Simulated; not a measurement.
# TaN/AlN/RuAl: conductance against the thickness of the layer, part 3 of 7

Aim: the conductance of TaN/AlN/RuAl junctions as the barrier thickens. The lower electrode is TaN rock salt(001), the upper one RuAl B2(001); the barrier is AlN zinc blende(001) (N and Al faces). In the first transport cell, after relaxation, the nearest pair of electrode and barrier is Ta–N at 2.21 Å, at a slant, at the lower face and Al–Al at 2.85 Å, at a slant, at the upper one. All share a net of side 3.118 Å, which strains the lower electrode by -0.2 %, the upper one by +3.9 % and the barrier by +0.2 %, against typed lattice constants near PBE's. The first steps treat the bulk electrodes alone.

PBE DFT, plane waves, PAW files (the session's first sound run).

So far. Step 4 (Relaxing the interfaces): The largest force component on a free atom ends at 0.016 eV/Å. At one or more of this run's solves the program warned of density in the dipole ramp over its bound, where dipole, forces and levels can be off.

### Step 5. Transmission over a wide range of energy

This step: PBE DFT, plane waves, PAW files; ballistic transmission by layer matching between semi-infinite leads.

System of this step: TaN/AlN/RuAl. The cell holds 47 atoms: 16 N, 12 Ta, 12 Al and 7 Ru. Cell: a = 3.118 Å, b = 3.118 Å, c = 69.899 Å, α = 90.0°, β = 90.0°, γ = 90.0°. Regions: left electrode, 24 atoms (12 N and 12 Ta); barrier, 8 atoms (4 N and 4 Al); right electrode, 15 atoms (8 Al and 7 Ru). Vacuum lies along c.

The relaxed core is set between ideal electrode layers (this cell holds 8 atomic planes between the electrodes; where that differs from the relaxed slab, whole periods were copied in or cut out without a new relaxation), which the solver continues as semi-infinite leads. A wide energy window on a coarse mesh (12×12) shows where the Fermi level lies against the barrier's bands; the projected density of states shows how far the metals' states reach in.

Contents of input.yaml:

```yaml
crystal:
  lattice:
    - [3.118, 0.0, 0.0]
    - [0.0, 3.118, 0.0]
    - [0.0, 0.0, 69.8987854963]
  atoms:
    - { symbol: "N", position: [0.5, 0.5, 0.1001448015] }
    - { symbol: Ta, position: [0.0, 0.0, 0.1001448015] }
    - { symbol: "N", position: [0.0, 0.0, 0.1317746462] }
    - { symbol: Ta, position: [0.5, 0.5, 0.1317746462] }
    - { symbol: "N", position: [0.5, 0.5, 0.1634044909] }
    - { symbol: Ta, position: [0.0, 0.0, 0.1634044909] }
    - { symbol: "N", position: [0.0, 0.0, 0.1950343355] }
    - { symbol: Ta, position: [0.5, 0.5, 0.1950343355] }
    - { symbol: "N", position: [0.5, 0.5, 0.2266641802] }
    - { symbol: Ta, position: [0.0, 0.0, 0.2266641802] }
    - { symbol: "N", position: [0.0, 0.0, 0.2582940249] }
    - { symbol: Ta, position: [0.5, 0.5, 0.2582940249] }
    - { symbol: "N", position: [0.5, 0.5, 0.2899238696] }
    - { symbol: Ta, position: [0.0, 0.0, 0.2899238696] }
    - { symbol: "N", position: [0.0, 0.0, 0.3215537143] }
    - { symbol: Ta, position: [0.5, 0.5, 0.3215537143] }
    - { symbol: "N", position: [0.5, 0.5, 0.3531835589] }
    - { symbol: Ta, position: [0.0, 0.0, 0.3531835589] }
    - { symbol: "N", position: [0.0, 0.0, 0.3848134036] }
    - { symbol: Ta, position: [0.5, 0.5, 0.3848134036] }
    - { symbol: "N", position: [0.5, 0.5, 0.4164432483] }
    - { symbol: Ta, position: [0.0, 0.0, 0.4164432483] }
    - { symbol: "N", position: [0.0, 0.0, 0.4446698744] }
    - { symbol: Ta, position: [0.5, 0.5, 0.4530261403] }
    - { symbol: "N", position: [0.5, 0.0, 0.4754605277] }
    - { symbol: Al, position: [0.5, 0.5, 0.4920373292] }
    - { symbol: "N", position: [0.0, 0.5, 0.5078540579] }
    - { symbol: Al, position: [0.0, 0.0, 0.5234551914] }
    - { symbol: "N", position: [0.5, 0.0, 0.5392891099] }
    - { symbol: Al, position: [0.5, 0.5, 0.5549314065] }
    - { symbol: "N", position: [0.0, 0.5, 0.5706245715] }
    - { symbol: Al, position: [0.0, 0.0, 0.5869670503] }
    - { symbol: Al, position: [0.5, 0.5, 0.6127051921] }
    - { symbol: Ru, position: [0.0, 0.0, 0.6290975407] }
    - { symbol: Al, position: [0.5, 0.5, 0.6499250528] }
    - { symbol: Ru, position: [0.0, 0.0, 0.6707525649] }
    - { symbol: Al, position: [0.5, 0.5, 0.6915800771] }
    - { symbol: Ru, position: [0.0, 0.0, 0.7124075892] }
    - { symbol: Al, position: [0.5, 0.5, 0.7332351014] }
    - { symbol: Ru, position: [0.0, 0.0, 0.7540626135] }
    - { symbol: Al, position: [0.5, 0.5, 0.7748901256] }
    - { symbol: Ru, position: [0.0, 0.0, 0.7957176378] }
    - { symbol: Al, position: [0.5, 0.5, 0.8165451499] }
    - { symbol: Ru, position: [0.0, 0.0, 0.8373726621] }
    - { symbol: Al, position: [0.5, 0.5, 0.8582001742] }
    - { symbol: Ru, position: [0.0, 0.0, 0.8790276863] }
    - { symbol: Al, position: [0.5, 0.5, 0.8998551985] }
kpoints:
  mp_grid: { grid: [10, 10, 1] }
scf:
  occupations: { method: fermi_dirac, width: 0.1 }
  max_iter: 150
hamiltonian:
  xc: pbe
output:
  transmission:
    kmesh: [12, 12]
    e_range: [-3, 3]
    de: 0.1
    leads: [[10, 12], [39, 41]]
  dos: { projected: true, e_range: [-6, 5], de: 0.05 }
  write_potential: true
  write_density: true
  volumetric_format: npy
  elf: true
```

Launch:

```
$ dft run input.yaml --threads 4 --pin off --max-ram 12288MiB --backend cpu --events-out ev --progress --plain --runs-dir out
```

Numbers of over 12 decimals in the logs are rounded to 6 here.

Log:

```text
[...]
Crystal: 47 atoms, lattice volume = 679.551 Å³
Basis set: ecut = 420 eV, 13385 PW (Γ)
Bands: 239, of which v1, the nominal top of the filled ones, is band 192 counted from 1 (191 counted from 0)
Symmetry: 4 space group operations
[...]
k-points: 36 of 100
[...]
SCF iter   1: F=—  HF=-172967.286119 eV  |F-HF|=—  |Δ(HF+E_count)|=         —  Δρ=6.29e-3  dr2=1.46e1  ethr=1.77e-3  ⟨swp⟩=8.7  Hψ=39848  notcnv=0  defer=48
[...]
SCF iter  11: F=-172967.203640 eV  HF=-172967.203640 eV  |F-HF|=2.38e-8  |Δ(HF+E_count)|=   5.06e-9  Δρ=5.67e-7  dr2=2.69e-8  ethr=2.60e-11  ⟨swp⟩=2.3  Hψ=13465  notcnv=0
SCF 1 converged in 11 iterations: F = -172967.203640 eV  dr2 = 2.69e-8
[...]
transmission: 314 of 3136 steps passed
transmission: 628 of 3136 steps passed
[...]
transmission: 3136 of 3136 steps passed
WARN: The output density's exchange-correlation potential varies sharply where the density is thin. Do not read a vacuum level from v_tot or v_xc, or from such a field of the output density. On a cell that repeats whose density bears no net charge and no dipole along the vacuum's axis use v_es (v_loc + v_h of the components); under efield.dipole_correction with no amplitude use v_es + v_field, which holds any externa [...]
SCF converged after 11 iterations
Free energy (F): -172967.203640 eV
[...]
Internal energy: -172966.461971 eV  (E = F + TS)
E sigma→0 (E₀):  -172966.832806 eV
Entropy (-TS):   -0.741669 eV (-15.780 meV/atom)
Fermi energy:    13.295811 eV
[...]
--- Band table (eV; the first three rows and the last of 36) ---
  k-point 0: bands = [... 188 lower, 12.6272, 12.7271, 12.7272, 12.8244, 13.0702, 13.0716, 13.1000, 13.1178, ... 43 higher]
  k-point 1: bands = [... 188 lower, 12.6257, 12.6422, 12.6493, 12.8846, 12.8923, 12.9224, 12.9721, 13.0410, ... 43 higher]
  k-point 2: bands = [... 188 lower, 12.4806, 12.4872, 12.5296, 12.6194, 12.7167, 12.7225, 12.8094, 12.8143, ... 43 higher]
  k-point 35: bands = [... 188 lower, 13.8651, 14.0005, 14.0082, 14.2025, 14.2870, 14.3124, 14.3758, 14.3975, ... 43 higher]
--- Transmission ---
  basis      : 89 plane waves across, 64 finite elements along
  points     : 49, standing for a mesh of 12 x 12
  energies   : 61 from -3.000000 to 3.000000 eV about the Fermi level, 0.100000 eV apart; the leads are filled to 0.000000 eV, and channels, transmission and decay are at 0.000000 eV
  crystal 0  : N1Ta1, at the sites [10, 12], period 2.2109 Å, over 24.32 Å; its Hamiltonian steps by up to 7.2 meV
    offset         : up to 0.0000 Å between an atom of the period and one for which it stands
    channels       : 1.944444e0 a spin
    conductance    : none, the energies end too early or step too widely for 300 K: set another output.transmission.e_range or a lower de, or, where they end at an eighth of basis.ecutwfc, a higher one
    slowest decay  : 0.0141 /Å at (0.5000, 0.3333)
  crystal 1  : Al1Ru1, at the sites [39, 41], period 2.9116 Å, over 20.38 Å; its Hamiltonian steps by up to 9.2 meV
[...]
channels       : 1.555556e0 a spin
[...]
junction   : crystal 0 to crystal 1, 18.46 to 51.22 Å
    transmission   : 4.993188e-4 a spin
[...]
```

It took 11 min on 4 threads of Arm Neoverse V2, shared host; peak memory 7.5 GiB; 38 min of CPU time.

The column dr2 measures how far the density is from self-consistency, as an energy; F and HF (Harris–Foulkes) agree once it is small.

This step gave:

* free energy: -172967.2036 eV
* Fermi energy: 13.30 eV
* level to which the leads are filled: 0 eV from the Fermi level
* transmission at the Fermi level (a spin, zone mean): 4.99e-4
* channels of the lower lead: 1.944
* channels of the upper lead: 1.556
* potential step in the lower lead: 7.2 meV
* potential step in the upper lead: 9.2 meV

One spin. Transmission, zone mean against energy, zero at the Fermi level:

energy (eV), log10 transmission, zone mean and a bar from the least value:
```
    -3.00       -1.5 ###########################
    -2.80       -2.7 #############
    -2.60       -3.9 #
    -2.40       -3.4 ######
    -2.20       -3.9 #
    -2.00       -3.4 ######
    -1.80       -3.8 ##
    -1.60       -3.5 #####
    -1.30       -3.8 ##
    -1.10       -4.0 
    -0.90       -3.5 #####
    -0.70       -2.7 ##############
    -0.50       -2.3 ##################
    -0.30       -3.0 ##########
    -0.10       -3.3 #######
     0.00       -3.3 #######
     0.10       -3.6 #####
     0.30       -3.6 #####
     0.50       -3.9 #
     0.70       -3.5 #####
     0.90       -3.3 #######
     1.10       -3.2 #########
     1.30       -3.3 #######
     1.60       -3.0 ###########
     1.80       -2.3 ##################
     2.00       -1.8 #######################
     2.10       -1.6 #########################
     2.20       -1.7 ########################
     2.40       -1.6 #########################
     2.50       -1.4 ############################
     2.60       -1.4 ############################
     2.80       -1.2 #############################
     3.00       -1.1 ##############################
```

One spin. Open channels, zone mean against energy, zero at the Fermi level:

```csv
energy (eV),lower lead,upper lead
-3.00,0.576,1.12
-2.70,0.799,1.15
-2.40,0.910,0.757
-2.10,1.02,0.535
-1.90,1.17,1.09
-1.60,1.31,0.910
-1.30,1.36,1.05
-1.00,1.58,1.65
-0.70,1.69,2.55
-0.40,1.78,2.16
-0.10,2.03,1.69
0.00,1.94,1.56
0.10,1.96,1.39
0.40,1.82,0.868
0.70,2.12,0.604
1.00,2.65,0.438
1.30,2.65,0.382
1.60,3.08,0.424
1.90,3.55,0.597
2.10,2.74,0.569
2.40,2.64,0.715
2.70,2.14,0.938
3.00,2.28,1
```

Transmission over k1 and k2. At 0.0000 eV from the Fermi level; zeros and values more than six decades under the largest are shown at that floor.

log10 of the mean of each cell; the least values stand at a floor. Values, 12 rows by 12 columns:
```
-2.9 -3.5 -2.5 -3.2 -4.2 -4.1 -7.9 -4.1 -4.2 -3.2 -2.5 -3.5
-7.9 -4.2 -2.9 -3.6 -4.3 -5.5 -7.9 -5.5 -4.3 -3.6 -2.9 -4.2
-3.0 -3.5 -3.3 -3.5 -5.9 -6.9 -7.9 -6.9 -5.9 -3.5 -3.3 -3.5
-4.4 -4.8 -5.4 -6.4 -6.6 -7.6 -7.7 -7.6 -6.6 -6.4 -5.4 -4.8
-6.3 -5.9 -5.2 -4.8 -6.8 -4.2 -6.1 -4.2 -6.8 -4.8 -5.2 -5.9
-7.9 -7.9 -7.9 -7.9 -7.9 -2.4 -7.9 -2.4 -7.9 -7.9 -7.9 -7.9
-6.3 -5.9 -5.2 -4.8 -6.8 -4.2 -6.1 -4.2 -6.8 -4.8 -5.2 -5.9
-4.4 -4.8 -5.4 -6.4 -6.6 -7.6 -7.7 -7.6 -6.6 -6.4 -5.4 -4.8
-3.0 -3.5 -3.3 -3.5 -5.9 -6.9 -7.9 -6.9 -5.9 -3.5 -3.3 -3.5
-7.9 -4.2 -2.9 -3.6 -4.3 -5.5 -7.9 -5.5 -4.3 -3.6 -2.9 -4.2
-2.9 -3.5 -2.5 -3.2 -4.2 -4.1 -7.9 -4.1 -4.2 -3.2 -2.5 -3.5
-2.9 -1.9 -7.9 -3.3 -3.7 -7.9 -7.9 -7.9 -3.7 -3.3 -7.9 -1.9
```
Columns: k1 (b1) from -0.5 to 0.417; rows upwards: k2 (b2) from -0.5 to 0.417.

Open channels of the lower lead over k1 and k2. At 0.0000 eV from the Fermi level.

Values, 12 rows by 12 columns:
```
2.00 2.00 2.00 2.00 2.00 1.00 3.00 1.00 2.00 2.00 2.00 2.00
0.00 2.00 2.00 2.00 3.00 2.00 3.00 2.00 3.00 2.00 2.00 2.00
2.00 2.00 2.00 3.00 2.00 1.00 2.00 1.00 2.00 3.00 2.00 2.00
2.00 2.00 3.00 2.00 2.00 2.00 2.00 2.00 2.00 2.00 3.00 2.00
2.00 1.00 2.00 1.00 2.00 2.00 2.00 2.00 2.00 1.00 2.00 1.00
0.00 3.00 3.00 2.00 2.00 2.00 2.00 2.00 2.00 2.00 3.00 3.00
2.00 1.00 2.00 1.00 2.00 2.00 2.00 2.00 2.00 1.00 2.00 1.00
2.00 2.00 3.00 2.00 2.00 2.00 2.00 2.00 2.00 2.00 3.00 2.00
2.00 2.00 2.00 3.00 2.00 1.00 2.00 1.00 2.00 3.00 2.00 2.00
0.00 2.00 2.00 2.00 3.00 2.00 3.00 2.00 3.00 2.00 2.00 2.00
2.00 2.00 2.00 2.00 2.00 1.00 3.00 1.00 2.00 2.00 2.00 2.00
2.00 2.00 0.00 2.00 2.00 2.00 0.00 2.00 2.00 2.00 0.00 2.00
```
Columns: k1 (b1) from -0.5 to 0.417; rows upwards: k2 (b2) from -0.5 to 0.417.

Open channels of the upper lead over k1 and k2. At 0.0000 eV from the Fermi level.

Values, 12 rows by 12 columns:
```
3.00 3.00 2.00 2.00 2.00 1.00 1.00 1.00 2.00 2.00 2.00 3.00
2.00 2.00 1.00 1.00 2.00 1.00 1.00 1.00 2.00 1.00 1.00 2.00
2.00 2.00 1.00 1.00 1.00 1.00 1.00 1.00 1.00 1.00 1.00 2.00
3.00 2.00 2.00 1.00 1.00 1.00 1.00 1.00 1.00 1.00 2.00 2.00
1.00 1.00 1.00 1.00 1.00 2.00 3.00 2.00 1.00 1.00 1.00 1.00
1.00 1.00 1.00 1.00 1.00 3.00 3.00 3.00 1.00 1.00 1.00 1.00
1.00 1.00 1.00 1.00 1.00 2.00 3.00 2.00 1.00 1.00 1.00 1.00
3.00 2.00 2.00 1.00 1.00 1.00 1.00 1.00 1.00 1.00 2.00 2.00
2.00 2.00 1.00 1.00 1.00 1.00 1.00 1.00 1.00 1.00 1.00 2.00
2.00 2.00 1.00 1.00 2.00 1.00 1.00 1.00 2.00 1.00 1.00 2.00
3.00 3.00 2.00 2.00 2.00 1.00 1.00 1.00 2.00 2.00 2.00 3.00
3.00 3.00 2.00 2.00 3.00 1.00 1.00 1.00 3.00 2.00 2.00 3.00
```
Columns: k1 (b1) from -0.5 to 0.417; rows upwards: k2 (b2) from -0.5 to 0.417.

Projected DOS an atom over height of the atomic layer and energy from the Fermi level. Layers: TaN TaN TaN TaN TaN TaN TaN TaN TaN TaN TaN N Ta N Al N Al N Al N Al Al Ru Al Ru Al Ru Al Ru Al Ru Al Ru Al Ru Al; projections on atoms miss part of the total, and the computed bands can run out at the top of the range; a column is the mean of 3 neighbouring layers, the last of those left over.

Values in states/eV, 22 rows by 12 columns, each cell a mean:
```
0.72 0.72 0.75 0.58 0.81 0.19 0.19 0.27 0.30 0.36 0.34 0.23
0.92 0.82 0.82 0.71 0.81 0.12 0.22 0.34 0.47 0.42 0.43 0.27
1.03 1.06 1.04 0.76 0.78 0.11 0.21 0.31 0.48 0.43 0.49 0.40
0.97 0.95 0.95 0.64 0.66 0.04 0.12 0.31 0.59 0.38 0.56 0.51
0.69 0.61 0.61 0.43 0.37 0.02 0.13 0.42 0.26 0.16 0.25 0.57
0.65 0.53 0.54 0.39 0.25 0.01 0.13 0.39 0.18 0.13 0.19 0.69
0.52 0.43 0.43 0.32 0.26 0.01 0.17 0.38 0.39 0.28 0.42 0.47
0.56 0.42 0.44 0.33 0.39 0.02 0.20 0.41 0.95 0.58 0.99 0.44
0.43 0.36 0.33 0.26 0.31 0.01 0.13 0.37 1.50 0.86 1.49 0.69
0.36 0.33 0.34 0.26 0.23 0.01 0.16 0.55 2.08 1.23 2.10 1.00
0.36 0.37 0.37 0.23 0.21 0.01 0.12 0.82 1.44 0.70 1.24 0.82
0.23 0.25 0.24 0.18 0.32 0.03 0.09 0.84 1.47 1.00 1.71 1.15
0.25 0.23 0.24 0.25 0.43 0.07 0.06 0.76 0.96 0.57 0.81 0.62
0.18 0.21 0.21 0.21 0.23 0.20 0.08 0.86 0.95 0.68 0.98 0.84
0.13 0.14 0.15 0.23 0.35 0.91 0.28 0.66 1.24 0.79 1.23 0.93
0.12 0.15 0.14 0.21 0.32 1.07 0.62 0.77 1.25 0.97 1.38 0.97
0.07 0.08 0.09 0.26 0.33 1.16 0.63 1.01 0.89 0.73 0.85 0.54
0.09 0.06 0.07 0.29 0.48 0.95 0.52 0.71 0.46 0.38 0.39 0.28
0.20 0.10 0.11 0.47 0.49 0.62 0.48 0.39 0.24 0.18 0.24 0.29
0.53 0.24 0.23 0.61 0.62 0.55 0.43 0.45 0.28 0.24 0.24 0.42
0.60 0.33 0.32 0.62 0.48 0.39 0.33 0.26 0.45 0.52 0.54 0.55
0.73 0.56 0.55 0.69 0.42 0.37 0.35 0.33 0.48 0.54 0.47 0.49
```
Columns: height of the atomic layer (Å) from 9.21 to 61.4 (not evenly spaced); rows upwards: energy from the Fermi level (eV) from -6 to 3.15.

ELF in the ca plane at fractional y = 0.000, with atoms of Ta and N and Al and Ru within 0.2 Å of it. It is the smooth field of the valence electrons, not physical close to the nuclei.

Ten even steps from '0' (0.02) to '9' (0.86), each cell a mean:
```
28758726747558569500221000110002431000010000
26888523687237897225886300010049986310011126
23454321121113553258889730001489988730012578
22222222222101122378249841001489428851012588
22332221111112332278569841001489658841012588
24676421454126775148998510011279998520012368
27888625878448888313553100110016864100011003
38517726515558339500000000110000210000010010
```
Columns run along c (16.0 Å, from fractional 0.37 to 0.60 of the cell), rows up along a (3.1 Å). Atoms in or near the plane, at fractional coordinates: N at (0.38, 0.00), Ta at (0.42, 0.00), N at (0.44, 0.00), N at (0.48, 0.50), Al at (0.52, 0.00), N at (0.54, 0.50), Al at (0.59, 0.00).

Valence density in the ca plane at fractional y = 0.000, with atoms of Ta and N and Al and Ru within 0.2 Å of it. It is the smooth field of the valence electrons, not physical close to the nuclei.

Values in e/Å³, 5 rows by 16 columns, each cell a mean:
```
1.0 2.0 1.1 3.7 1.1 2.2 0.3 0.2 0.1 0.1 0.1 0.3 0.2 0.1 0.1 0.1
0.3 0.4 0.3 0.7 0.2 0.4 0.4 1.7 0.5 0.1 0.1 1.2 1.3 0.1 0.1 0.2
0.2 0.2 0.2 0.2 0.1 0.2 0.5 3.0 0.8 0.1 0.1 1.9 2.2 0.2 0.1 0.2
0.4 0.7 0.4 1.4 0.4 0.7 0.3 1.0 0.3 0.1 0.1 0.8 0.8 0.1 0.1 0.2
1.3 2.5 1.4 4.1 1.5 2.9 0.4 0.1 0.1 0.1 0.1 0.2 0.1 0.1 0.1 0.1
```
Columns run along c (16.0 Å, from fractional 0.37 to 0.60 of the cell), rows up along a (3.1 Å). Atoms in or near the plane, at fractional coordinates: N at (0.38, 0.00), Ta at (0.42, 0.00), N at (0.44, 0.00), N at (0.48, 0.50), Al at (0.52, 0.00), N at (0.54, 0.50), Al at (0.59, 0.00).

Electrostatic potential energy in the ca plane at fractional y = 0.000, with atoms of Ta and N and Al and Ru within 0.2 Å of it. With pseudopotentials it is smooth inside the atoms' cores, unlike the true potential.

Values in eV, 5 rows by 16 columns, each cell a mean:
```
 17  17  17  17  16  12 -23 -34   1 -23  -2 -44  -5 -20   0 -30
 17  17  17  17  17  15   4   1  12  10   9  -2   9  11  11   2
 17  17  17  17  17  16  12  10  12  11  12   9  12  11  12  10
 17  17  17  17  17  14  -3  -8  10   6   7 -13   5   7  10  -6
 17  17  17  17  16  12 -30 -42  -4 -36  -5 -53  -8 -33  -6 -38
```
Columns run along c (16.0 Å, from fractional 0.00 to 0.23 of the cell; values clipped at the 3rd and 97th percentile), rows up along a (3.1 Å). Atoms in or near the plane, at fractional coordinates: Ta at (0.10, 0.00), N at (0.13, 0.00), Ta at (0.16, 0.00), N at (0.20, 0.00), Ta at (0.23, 0.00).

At the Fermi level the transmission is 5.0e-4, as a zone mean for one spin on this coarse mesh. At the Fermi level the layers of this cell's barrier hold from 0.0069 to 0.35 states an eV and atom. In the worse lead the potential repeats within 9.2 meV, which the program lets pass.

[end of part 3 of 7]

[Logs are printed without paths, hosts, clocks, repeated set-up lines and the standing remarks that a program may print on its own settings, such as how far it seeks lower states.]

[Hosts, paths, dates, database ids (printed as entryN), source tags and the programs' standing remarks are cut or masked in the printed files.]
